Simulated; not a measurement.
# KCl, relaxation

input.yaml:

```yaml
crystal:
  lattice:
    - [-0.00559215, 3.13486876, 3.17355367]
    - [3.12843949, 0.0277382, 3.14022331]
    - [3.12114403, 3.09424395, 0.03503266]
  atoms:
    - { symbol: K, position: [0.933854, 0.042274, 0.008761] }
    - { symbol: Cl, position: [0.504689, 0.466177, 0.485919] }
kpoints:
  mp_grid: { grid: [5, 5, 5], shift: [0.0, 0.0, 0.0] }
magnetization:
  spin_polarized: false
scf:
  occupations: { method: methfessel_paxton, width: 0.1987 }
  lower_state_search: "off"
hamiltonian:
  pseudopotentials: { kind: paw }
  xc: r2scan
basis:
  ecutwfc: 500
  fft_grid_basis: typed
relax:
  max_steps: 80
  cell: { p_target: 0.0 }
output:
  forces: true
  stress: true
  eigenvalues: true
  bader: true
  populations: true
  elf: true
  write_potential: true
  volumetric_format: npy
  dos:
    e_range: [-12, 8]
    de: 0.05
    projected: { site_lists: { Cl: [Cl], K: [K] } }
  write_density: true
checkpoint:
  read: saved_state
```

The command:

```bash
dft run input.yaml --threads 2 --pin off --max-ram 2560MiB --backend cpu --events-out ev --progress --plain --runs-dir out
```

Origin of the cell: a known structure type with other elements, at an estimated volume, so it need not be a known compound.

The saved state is a converged single point of the same cell.

Excerpt of the output:

```
Pseudopotentials: kind: paw
Pseudopotential: K, paw, valence charge 9, recommended cutoff 500 eV (meta_gga), K.paw
Pseudopotential: Cl, paw, valence charge 7, recommended cutoff 500 eV (meta_gga), Cl.paw
Functional definition: r2SCAN
  exchange = r2scan_x(k0 = k0, k1 = k1, a1 = a1)
  correlation = r2scan_c
Crystal: 2 atoms, lattice volume = 60.882 Å³
Basis set: ecut = 500 eV, 1505 PW (Γ), exchange–correlation on 144×144×144 points (64 copies of the dense FFT grid, shifted against one another)
Bands: 12, of which v1, the nominal top of the filled ones, is band 8 counted from 1 (7 counted from 0)
Symmetry: 1 space group operations
Space group: P1 (ITA 1), of the structure as read, at distance tolerance 3.9e-5 Å
[… 8 lines left out …]
Initial density: read from a saved state, or passed on in memory by an earlier SCF of this step, an earlier step, the calling program or the single point that the run made first
Functional: x = r2scan, c = r2scan; τ floored in thin density (d = 2e-4 eV/Å³)
SCF iter   1: F=—  HF=-2630.363756 eV  Δρ=5.47e-4  dr2=2.27e-5  dr2_τ=6.18e-5
SCF iter   2: F=—  HF=-2630.365760 eV  S|Δr|=    0.00e0  Δρ=2.87e-4  dr2=7.48e-6  dr2_τ=1.38e-5
SCF iter   3: F=—  HF=-2630.365751 eV  S|Δr|=    0.00e0  Δρ=1.04e-4  dr2=9.81e-7  dr2_τ=1.95e-6
SCF iter   4: F=-2630.365752 eV  HF=-2630.365752 eV  S|Δr|=    0.00e0  Δρ=1.44e-5  dr2=5.31e-8  dr2_τ=4.13e-8
relax step   1: F+E_penalty+E_count = -2630.365752 eV  Δ(F+E_penalty+E_count) = +0.000e0 eV  max|allowed force component| = 6.152e-1 eV/Å  Δτ_max = 0.0000 Å  P = +1.475 GPa  Ω = 60.882 Å³  (4 […]
relax step   2: F+E_penalty+E_count = -2630.455888 eV  Δ(F+E_penalty+E_count) = -9.014e-2 eV  max|allowed force component| = 2.030e-1 eV/Å  Δτ_max = 0.0974 Å  P = +0.238 GPa  Ω = 62.082 Å³  e […]
relax step   3: F+E_penalty+E_count = -2630.472695 eV  Δ(F+E_penalty+E_count) = -1.681e-2 eV  max|allowed force component| = 6.473e-3 eV/Å  Δτ_max = 0.0724 Å  P = +0.162 GPa  Ω = 61.792 Å³  e […]
relax step   4: F+E_penalty+E_count = -2630.472755 eV  Δ(F+E_penalty+E_count) = -6.036e-5 eV  max|allowed force component| = 1.746e-4 eV/Å  Δτ_max = 0.0022 Å  P = -0.139 GPa  Ω = 62.767 Å³  e […]
relax step   5: F+E_penalty+E_count = -2630.472989 eV  Δ(F+E_penalty+E_count) = -2.343e-4 eV  max|allowed force component| = 1.118e-5 eV/Å  Δτ_max = 0.0001 Å  P = -0.008 GPa  Ω = 62.332 Å³  e […]
relax step   6: F+E_penalty+E_count = -2630.473104 eV  Δ(F+E_penalty+E_count) = -1.149e-4 eV  max|allowed force component| = 1.035e-5 eV/Å  Δτ_max = 0.0000 Å  P = -0.008 GPa  Ω = 62.332 Å³  stress off target by 9.48e-3 GPa […]
SCF 6 converged in 6 iterations: F = -2630.473104 eV  dr2 = 5.85e-13
basis re-selected at this cell: Δ(F+E_penalty+E_count) = -1.149e-4 eV, ΔP = +0.000 GPa vs the last step (what re-selecting the basis moved, of the pressure what is left beyond the Pulay corre […]
SCF converged after 6 iterations
Stability not checked: this state was not tested for a lower state beside it, because cold or Methfessel-Paxton smearing, or corrected tetrahedra, fill the levels in a way that the test cannot read (fill_not_monotonic; […]
Free energy (F): -2630.473104 eV
Harris-Foulkes:  -2630.473104 eV  (|F-HF|=9.09e-13)
Internal energy: -2630.473104 eV  (E = F + TS)
E sigma→0 (E₀):  -2630.473104 eV
Fermi energy:    3.346588 eV
--- Per-component energies (eV) ---
  E_band       = -142.794390
  E_kinetic    = 415.660646
  E_local      = -833.880086  (includes V_loc(G=0)·N_el)
  E_nonlocal   = 40.797152
  E_hartree    = 279.486042
  E_xc         = -238.873753
  E_vxc        = -322.308862  (∫ρ·V_xc dr)
  E_paw        = -1454.445560  (= ΣΔE_a)
  E_vpaw       = -20.488904  (= ΣTr[D̂ρ^β])
  E_aug_tail   = 0.000035  (compensation charges beyond the density's cutoff)
  E_vtau       = 18.453523  (kinetic-family band-sum trace: ∫τ·v_τ [+ j·A + Jᵃ·Aᵃ] dr)
  E_ewald      = -838.884989
  E_core_change = -0.332592  (= ΣΔE_core)
  E_smearing   = 0.000000  (= −TS)
  Σ components = -2630.473104   (vs F -2630.473104, Δ=0.00e0)
--- Forces (eV/Å), atoms counted from 1 ---
  atom   1  K     -0.000001    -0.000018    -0.000009
  atom   2  Cl    -0.000016     0.000002    -0.000006
  max |Σ_I F_I| component: 1.68e-5 eV/Å
--- Stress (GPa, compression-positive) ---
       -0.008621       0.000998      -0.000004
        0.000998      -0.007362       0.001194
       -0.000004       0.001194      -0.007964
  P = ⅓ Tr σ = -0.0080 GPa (-0.080 kbar)
--- Relaxed structure (5 steps of the walk, 5 accepted, 1 SCFs on fresh bases) ---
  F+E_penalty+E_count = -2630.473104 eV   max|allowed force component| = 1.035e-5 eV/Å   (the final SCF, on the basis selected at the relaxed cell)
  cell:  # Å, volume = 62.3321 Å³
    - [-0.000241, 3.146639, 3.146691]
    - [3.147029, -0.000533, 3.146980]
    - [3.146788, 3.146688, -0.000284]
  atoms:
    - { symbol: K, position: [0.969273, 0.004225, -0.002660] }
    - { symbol: Cl, position: [0.469270, 0.504226, 0.497340] }
--- Löwdin populations: 2 sites ---
  site symbol       q [e]
     0      K      8.2266
     1     Cl      7.7214
  spilling = 0.003252 (of n_electrons = 16.000000)
--- Bader charges: 2 sites ---
  site symbol  charge [e]  shift [e]
     0      K      0.8548     0.0000
     1     Cl     -0.8548     0.0000
  estimated error of the sums over rays = 1.0e-4 e
```

Before:

Space group P1 (No. 1); the run's cell has a = 4.461 Å, b = 4.433 Å, c = 4.395 Å, α = 59.25°, β = 60.03°, γ = 59.50°. Shortest distances: Cl–K 2.82 Å.

After:

Space group Fm-3m (No. 225); the run's cell has a = 4.450 Å, b = 4.451 Å, c = 4.450 Å, α = 60.01°, β = 60.01°, γ = 60.01°. Shortest distances: Cl–K 3.15 Å.

```yaml
Free_energy_lowered_by: 53.7 meV/atom
Volume_change: 2.38 %
Final_pressure: -0.01 GPa
Relaxation_steps_listed: 6
```

Caveats: wide smearing.

The run took 38 s of wall time on 2 CPU thread(s) of a shared host, from a saved density.
